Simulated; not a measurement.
The guess for Al2In3Sb2P was made by a generator: random cell by space group and Wyckoff sites (P-6m2, No. 187). The dimensions are guesses.

Space group P-6m2 (No. 187). a = 5.323 Å, b = 5.323 Å, c = 8.558 Å, α = 90.00°, β = 90.00°, γ = 120.00°
```tsv
atom	site	symmetry	x	y	z
Al	2g	3m.	0.0000	0.0000	0.7335
In	2h	3m.	0.3333	0.6667	0.3336
In	1e	-6m2	0.6667	0.3333	0.0000
Sb	2i	3m.	0.6667	0.3333	0.7106
P	1a	-6m2	0.0000	0.0000	0.0000
```

Computed with an electronic-structure code, DFT PBE, scalar-relativistic, plane waves, PAW. Cutoff 420 eV, Gaussian smearing, Γ-centred meshes. Cell and atoms relax first on a coarse mesh, the cell is then made exact in the group found at 0.06 to 0.08 Å, and last on a converged mesh; the steps can't lower the symmetry of their start. No spin polarisation.

A guess keeps its type if space group and coordination stay and the shape of the cell changes little (axis ratios within about 15 %, angles within 6°); the volume may change.

Question: Does it keep its structure type, or change into something else?

Answer: It doesn't keep its type. The symmetry stays P-6m2 (No. 187). The volume per atom grows by 19.0 %, from 26.3 to 31.2 Å³. The shortest distance goes from 2.28 Å (Al–P) to 2.43 Å (Al–P). The ratio c/a of the conventional cell changes by a factor of 1.90. Counting neighbours within 15 % of an atom's shortest distance, the start has Al 1, In 2/7, P 2, Sb 1 and the end Al 4, In 3/4, P 5, Sb 3. In detail, at the end Al is surrounded by 1 P at 2.43 Å and 3 Sb at 2.78 Å; In on a site of symmetry 3m has 1 In at 3.21 Å and 3 Sb at 3.31 Å; Sb has 3 Al at 2.78 Å and 4 In at 3.31–3.34 Å; P has 2 Al at 2.43 Å and 3 In at 2.63 Å; 1 more site not described.

```
CELL_PARAMETERS angstrom
4.55618 0.00000 0.00000
-2.27809 3.94577 0.00000
0.00000 0.00000 13.90322
ATOMIC_POSITIONS crystal
Al 0.00000 0.00000 0.82492
Al 0.00000 0.00000 0.17508
In 0.33333 0.66667 0.38472
In 0.33333 0.66667 0.61528
In 0.66667 0.33333 0.00000
Sb 0.66667 0.33333 0.75977
Sb 0.66667 0.33333 0.24023
P 0.00000 0.00000 0.00000
```

The last run used a 12×12×4 mesh (in the run's order of axes) for its 8-atom cell and Gaussian smearing of 0.10 eV. These runs have no spin–orbit coupling, which can matter for Sb. A structure relaxed within its symmetry needn't be a true minimum. Another cell of the same search, in P-4m2, lies 159 meV/atom lower, so this cell isn't the stable form at this level.

In counts of neighbours, a slash parts the counts of unlike sites.

Cost: 4 of the runs behind this (inputs of 8 atoms; 1 unconverged or failed) lasted 50 s to 7.3 min of wall time each, on one thread of Intel Xeon Platinum 8488C (Sapphire Rapids). Launch command: `dft run input.yaml --threads 1 --pin off --max-ram 2560MiB --backend cpu --events-out ev --progress --plain --runs-dir out`. The hosts were shared, and the program was a development build.
